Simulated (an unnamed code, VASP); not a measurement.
# SnO2 (SnO2(110), stoichiometric): VASP beside the unnamed code

Wanted: the spread between two codes on one cell, functional and k mesh. Of the first pair: The structure shown is the start of the unnamed-code relaxation below; VASP solves that cell, so the two are compared at the walk's first step.

Main program and level: unnamed code; plane waves, with VASP 6.6.1 beside it; PBE.

## 1. Starting point

The cell holds 24 atoms: 16 O and 8 Sn. Cell: a = 3.187 Å, b = 6.701 Å, c = 28.636 Å, α = 90.0°, β = 90.0°, γ = 90.0°. Vacuum lies along c.

## 2. The unnamed code: relaxation, PBE

The unnamed code runs on its default PAW (the set named soft_2) files.

The two programs are compared at the cell with which this relaxation starts, whose forces are those of its first step.

Contents of input.yaml:

```yaml
crystal:
  lattice:
    - [3.1865, 0.0, 0.0]
    - [0.0, 6.7005438585, 0.0]
    - [0.0, 0.0, 28.6358856084]
  atoms:
    - { symbol: O, position: [0.0, 0.0, 0.2793697429] }
    - { symbol: O, position: [0.5, 0.3071, 0.3245066361] }
    - { symbol: Sn, position: [0.5, 0.0, 0.3245066361] }
    - { symbol: O, position: [0.5, 0.6929, 0.3245066361] }
    - { symbol: Sn, position: [0.0, 0.5, 0.3245066361] }
    - { symbol: O, position: [0.0, 0.0, 0.3696435293] }
    - { symbol: O, position: [0.0, 0.5, 0.3963653188] }
    - { symbol: O, position: [0.5, 0.8071, 0.441502212] }
    - { symbol: Sn, position: [0.5, 0.5, 0.441502212] }
    - { symbol: O, position: [0.5, 0.1929, 0.441502212] }
    - { symbol: Sn, position: [0.0, 0.0, 0.441502212] }
    - { symbol: O, position: [0.0, 0.5, 0.4866391052] }
    - { symbol: O, position: [0.0, 0.0, 0.5133608948] }
    - { symbol: Sn, position: [0.5, 0.0, 0.558497788] }
    - { symbol: O, position: [0.5, 0.6929, 0.558497788] }
    - { symbol: O, position: [0.5, 0.3071, 0.558497788] }
    - { symbol: Sn, position: [0.0, 0.5, 0.558497788] }
    - { symbol: O, position: [0.0, 0.0, 0.6036346812] }
    - { symbol: O, position: [0.0, 0.5, 0.6303564707] }
    - { symbol: O, position: [0.5, 0.8071, 0.6754933639] }
    - { symbol: Sn, position: [0.5, 0.5, 0.6754933639] }
    - { symbol: O, position: [0.5, 0.1929, 0.6754933639] }
    - { symbol: Sn, position: [0.0, 0.0, 0.6754933639] }
    - { symbol: O, position: [0.0, 0.5, 0.7206302571] }
hamiltonian:
  xc: pbe
kpoints:
  mp_grid: { grid: [10, 4, 1] }
scf:
  occupations: { method: fermi_dirac, width: 0.01 }
  convergence: { dr2_threshold: 1.0e-09 }
output:
  eigenvalues: true
  write_potential: true
  write_density: true
  volumetric_format: npy
  elf: true
efield:
  axis: 3
  dipole_correction: true
relax:
  f_tol: 0.015
  max_steps: 60
  constraints: [{ sites: [11, 12, 7, 9, 8, 10] }]
checkpoint:
  write: pbe.run
  compress: false
  write_wavefunctions: false
```

Started as:

```bash
$ dft run input.yaml --threads 4 --pin off --max-ram 8192MiB --backend cpu --events-out ev --progress --plain --runs-dir out
```

Numbers of over 12 decimals in the logs are rounded to 6 here.

The log of the run:

```text
Engine: dft, aarch64-unknown-linux-gnu
Pseudopotentials: kind: paw
Pseudopotential: O, paw, valence charge 6, recommended cutoff 420 eV (normal), O.paw
Pseudopotential: Sn, paw, valence charge 14, recommended cutoff 420 eV (normal), Sn.paw
Functional definition: PBE
  parameter kappa = 0.804
  parameter beta = 0.066725
  exchange = pbe_x(kappa = kappa, mu = beta*pi^2/3)
  correlation = pbe_c(beta = beta)
Crystal: 24 atoms, lattice volume = 611.413 Å³
Basis set: ecut = 420 eV, 11999 PW (Γ), exchange–correlation on 48×90×384 points (8 copies of the dense FFT grid, shifted against one another)
Bands: 128, of which v1, the nominal top of the filled ones, is band 104 counted from 1 (103 counted from 0)
Symmetry: 4 space group operations
k-points: 18 of 40
Non-local potential: O, projectors of the file, l = 0: 2, l = 1: 2, l = 2: 1
Non-local potential: Sn, projectors of the file, l = 0: 2, l = 1: 2, l = 2: 2, l = 3: 2
PAW form: soft (Blöchl's): semilocal exchange-correlation on the pseudo side does not see the compensation charge
PAW one-centre angular grid: O, 110 points (default); XC on 64 Gauss nodes
PAW one-centre angular grid: Sn, 590 points (default); XC on 64 Gauss nodes
Initial density: superposition of atomic densities (neutral atoms: chi_scale 0, normalization atom), corrected by the library's trained network
Initial wavefunctions: pseudopotential atomic-orbital guess
Functional: x = pbe(κ = 0.804, μ = 0.219515), c = pbe(β = 0.066725)
SCF iter   1: F=—  HF=-57267.737329 eV  |F-HF|=—  |Δ(HF+E_count)|=         —  Δρ=3.37e-3  dr2=1.22e-1  ethr=1.77e-3  p=0.000 e·Å  D=5.44e-14 V/Å  ΔV_dip=-0.00 eV  dr2_dipole=8.03e-10  V_vac-E_F(+/−)=6.51/6.51 eV  ⟨swp⟩=7.6  Hψ=10395  notcnv=0  defer=88
efield: sawtooth ramp at fractional position 0.9500 (placed from the atoms, in the widest stretch of the axis that holds none; the zero of the levels goes with the place), width 0.1000; the density the first Hamiltonian is built on has a dipole p = 0.000 e·Å; the dipole correction subtracts the counter field D = 5.44e-14 V/Å, which shifts the + side's vacuum level by -0.00 eV against the − side's; the planar-averaged density in the ramp window peaks in size at 4.5e-6 e/Å³
preconditioner: auto → Resta (q_TF=auto, 2.280 Å⁻¹)  ε∞=2.3  [insulator: Δε(μ)=0.611 eV  Ē_g=18.854 eV  σ=0.010 eV  W_gap=1.00  n_scr=122 (ndim 8)  ℏωp=21.7 eV  f_vac=0.511  D(μ)=0.00/eV (n_scr^D=0)  ε∞_Penn≈2.3  vacuum switching on, ρ_ref=2.6e-2 e/Å³]
SCF iter   2: F=—  HF=-57267.745409 eV  |F-HF|=—  |Δ(HF+E_count)|=   8.08e-3  Δρ=4.11e-3  dr2=1.18e-1  ethr=5.86e-5  p=0.000 e·Å  D=4.80e-6 V/Å  ΔV_dip=-0.00 eV  dr2_dipole=1.92e-10  V_vac-E_F(+/−)=6.52/6.52 eV  ⟨swp⟩=2.9  Hψ=4528  notcnv=0  defer=330
SCF iter   3: F=—  HF=-57267.728876 eV  |F-HF|=—  |Δ(HF+E_count)|=   1.65e-2  Δρ=9.01e-4  dr2=4.43e-3  ethr=5.69e-5  p=0.000 e·Å  D=3.72e-6 V/Å  ΔV_dip=-0.00 eV  dr2_dipole=2.64e-9  V_vac-E_F(+/−)=6.56/6.56 eV  ⟨swp⟩=2.0  Hψ=2976  notcnv=0  defer=330
SCF iter   4: F=—  HF=-57267.729619 eV  |F-HF|=—  |Δ(HF+E_count)|=   7.43e-4  Δρ=3.69e-4  dr2=7.60e-4  ethr=2.13e-6  p=-0.000 e·Å  D=-1.38e-5 V/Å  ΔV_dip=0.00 eV  dr2_dipole=1.45e-8  V_vac-E_F(+/−)=6.59/6.59 eV  ⟨swp⟩=2.2  Hψ=3797  notcnv=0  defer=323
SCF iter   5: F=—  HF=-57267.729612 eV  |F-HF|=—  |Δ(HF+E_count)|=   7.32e-6  Δρ=1.04e-4  dr2=6.51e-5  ethr=3.66e-7  p=0.000 e·Å  D=1.61e-6 V/Å  ΔV_dip=-0.00 eV  dr2_dipole=1.02e-9  V_vac-E_F(+/−)=6.59/6.59 eV  ⟨swp⟩=2.0  Hψ=3116  notcnv=0  defer=323
SCF iter   6: F=—  HF=-57267.729465 eV  |F-HF|=—  |Δ(HF+E_count)|=   1.47e-4  Δρ=4.89e-5  dr2=1.15e-5  ethr=3.13e-8  p=-0.000 e·Å  D=-1.09e-5 V/Å  ΔV_dip=0.00 eV  dr2_dipole=1.69e-8  V_vac-E_F(+/−)=6.59/6.59 eV  ⟨swp⟩=2.8  Hψ=3873  notcnv=0  defer=323
SCF iter   7: F=—  HF=-57267.729679 eV  |F-HF|=—  |Δ(HF+E_count)|=   2.14e-4  Δρ=2.53e-5  dr2=3.17e-6  ethr=5.53e-9  p=0.000 e·Å  D=1.48e-5 V/Å  ΔV_dip=-0.00 eV  dr2_dipole=3.16e-8  V_vac-E_F(+/−)=6.59/6.59 eV  ⟨swp⟩=3.2  Hψ=3658  notcnv=0  defer=323
SCF iter   8: F=—  HF=-57267.729680 eV  |F-HF|=—  |Δ(HF+E_count)|=   5.51e-7  Δρ=1.08e-5  dr2=6.76e-7  ethr=1.53e-9  p=-0.000 e·Å  D=-1.55e-5 V/Å  ΔV_dip=0.00 eV  dr2_dipole=3.03e-8  V_vac-E_F(+/−)=6.59/6.59 eV  ⟨swp⟩=2.1  Hψ=2959  notcnv=0  defer=323
SCF iter   9: F=—  HF=-57267.729680 eV  |F-HF|=—  |Δ(HF+E_count)|=   3.90e-7  Δρ=7.66e-6  dr2=4.06e-7  ethr=3.25e-10  p=0.000 e·Å  D=1.48e-5 V/Å  ΔV_dip=-0.00 eV  dr2_dipole=2.77e-8  V_vac-E_F(+/−)=6.59/6.59 eV  ⟨swp⟩=3.0  Hψ=3032  notcnv=0  defer=323
SCF iter  10: F=—  HF=-57267.729680 eV  |F-HF|=—  |Δ(HF+E_count)|=   3.48e-8  Δρ=1.74e-6  dr2=1.30e-8  ethr=1.95e-10  p=0.000 e·Å  D=1.10e-6 V/Å  ΔV_dip=-0.00 eV  dr2_dipole=1.52e-10  V_vac-E_F(+/−)=6.59/6.59 eV  ⟨swp⟩=2.0  Hψ=2881  notcnv=0  defer=323
[...]
--- Per-component energies (eV) ---
  E_band       = -2356.009861
  E_kinetic    = 4320.352315
  E_local      = -251100.648882  (includes V_loc(G=0)·N_el)
  E_nonlocal   = 536.065841
  E_hartree    = 124845.731853
  E_xc         = -4216.453140
  E_vxc        = -2250.643612  (∫ρ·V_xc dr)
  E_paw        = -35710.749476  (= ΣΔE_a)
  E_vpaw       = -3552.576899  (= ΣTr[D̂ρ^β])
  E_aug_tail   = 0.039287  (compensation charges beyond the density's cutoff)
  E_efield     = 0.000290  (sawtooth field / dipole correction)
  E_vefield    = -0.061062  (∫n·V_field dr)
  E_ewald      = 104056.831417
  E_smearing   = -0.000000  (= −TS)
  E_closure    = -0.000000  (closes the sum)
  Σ components = -57268.830496   (vs F -57268.830496, Δ=0.00e0)
--- Forces (eV/Å), atoms counted from 1 ---
  atom   1  O      0.00000000     0.00000000     0.00060054
  atom   2  O      0.00000000    -0.00128837    -0.00015572
  atom   3  Sn     0.00000000     0.00000000    -0.00014620
  atom   4  O      0.00000000     0.00128837    -0.00015572
  atom   5  Sn     0.00000000     0.00000000    -0.00092336
  atom   6  O      0.00000000     0.00000000     0.00045653
  atom   7  O      0.00000000     0.00000000     0.00040620
  atom   8  O      0.00000000    -0.52657870     0.16512668
  atom   9  Sn     0.00000000     0.00000000     0.27282247
  atom  10  O      0.00000000     0.52657870     0.16512668
  atom  11  Sn     0.00000000     0.00000000    -1.72477236
  atom  12  O      0.00000000     0.00000000     0.84079452
  atom  13  O      0.00000000     0.00000000     0.28476688
  atom  14  Sn     0.00000000     0.00000000    -0.00739016
  atom  15  O      0.00000000    -0.00074117     0.00270204
  atom  16  O      0.00000000     0.00074117     0.00270204
  atom  17  Sn     0.00000000     0.00000000    -0.00667250
  atom  18  O      0.00000000     0.00000000     0.00407180
  atom  19  O      0.00000000     0.00000000    -0.00154280
  atom  20  O      0.00000000    -0.00163999    -0.00015740
  atom  21  Sn     0.00000000     0.00000000     0.00170217
  atom  22  O      0.00000000     0.00163999    -0.00015740
  atom  23  Sn     0.00000000     0.00000000     0.00111002
  atom  24  O      0.00000000     0.00000000    -0.00031116
  max |Σ_I F_I| component: 3.79e-6 eV/Å
--- Band table (eV; the first three rows and the last of 18) ---
  k-point 0: bands = [... 100 lower, 0.2574, 0.5219, 0.6201, 1.0193, 1.5666, 2.1816, 2.9674, 4.1224, ... 20 higher]
  k-point 1: bands = [... 100 lower, 0.4032, 0.4357, 0.6263, 0.9028, 2.0493, 2.5295, 3.1870, 4.2256, ... 20 higher]
  k-point 2: bands = [... 100 lower, 0.3016, 0.5116, 0.6327, 0.7794, 2.5756, 2.9728, 3.6057, 3.8693, ... 20 higher]
  k-point 17: bands = [... 100 lower, 0.2161, 0.4985, 0.7273, 0.9774, 4.6409, 5.0115, 5.6947, 6.0442, ... 20 higher]
--- Relaxed structure (6 steps of the walk, 6 accepted, 0 SCFs on fresh bases) ---
  F+E_penalty+E_count = -57268.83049578 eV   max|allowed force component| = 7.390e-3 eV/Å
  atoms:
    - { symbol: O, position: [0.0, 0.0, 0.274198] }
    - { symbol: O, position: [0.5, 0.314161, 0.314291] }
    - { symbol: Sn, position: [0.5, 0.0, 0.316292] }
    - { symbol: O, position: [0.5, 0.685839, 0.314291] }
    - { symbol: Sn, position: [0.0, 0.5, 0.324021] }
    - { symbol: O, position: [0.0, 0.0, 0.368134] }
    - { symbol: O, position: [0.0, 0.5, 0.394495] }
    - { symbol: O, position: [0.5, 0.807100, 0.441502212] }
    - { symbol: Sn, position: [0.5, 0.5, 0.441502212] }
    - { symbol: O, position: [0.5, 0.192900, 0.441502212] }
    - { symbol: Sn, position: [0.0, 0.0, 0.441502212] }
    - { symbol: O, position: [0.0, 0.5, 0.4866391052] }
    - { symbol: O, position: [0.0, 0.0, 0.5133608948] }
    - { symbol: Sn, position: [0.5, 0.0, 0.558191] }
    - { symbol: O, position: [0.5, 0.695631, 0.560024] }
    - { symbol: O, position: [0.5, 0.304369, 0.560024] }
    - { symbol: Sn, position: [0.0, 0.5, 0.562440] }
    - { symbol: O, position: [0.0, 0.0, 0.605703] }
    - { symbol: O, position: [0.0, 0.5, 0.634966] }
    - { symbol: O, position: [0.5, 0.814147, 0.686578] }
    - { symbol: Sn, position: [0.5, 0.5, 0.686990] }
    - { symbol: O, position: [0.5, 0.185853, 0.686578] }
    - { symbol: Sn, position: [0.0, 0.0, 0.675984] }
    - { symbol: O, position: [0.0, 0.5, 0.728929] }
```

The job ended after 7.5 min (4 threads of Arm Neoverse V1, shared host; peak memory 2.3 GiB).

In the SCF lines HF is the Harris–Foulkes energy and dr2 the Hartree energy of the density residual, in eV; the loop may stop once dr2 is under the threshold and the program's other checks hold. Hψ counts applications of the Hamiltonian.

[end of part 1 of 3]

[Lines on the potential files, build, host, timing and source positions are cut from VASP's logs without a mark.]

[Logs are printed without paths, hosts, clocks, repeated set-up lines and the standing remarks that a program may print on its own settings, such as how far it seeks lower states.]

[Hosts, paths, dates, database ids (printed as entryN), source tags and the programs' standing remarks are cut or masked in the printed files.]

[VASP runs that did not converge can be left out without a line of their own.]
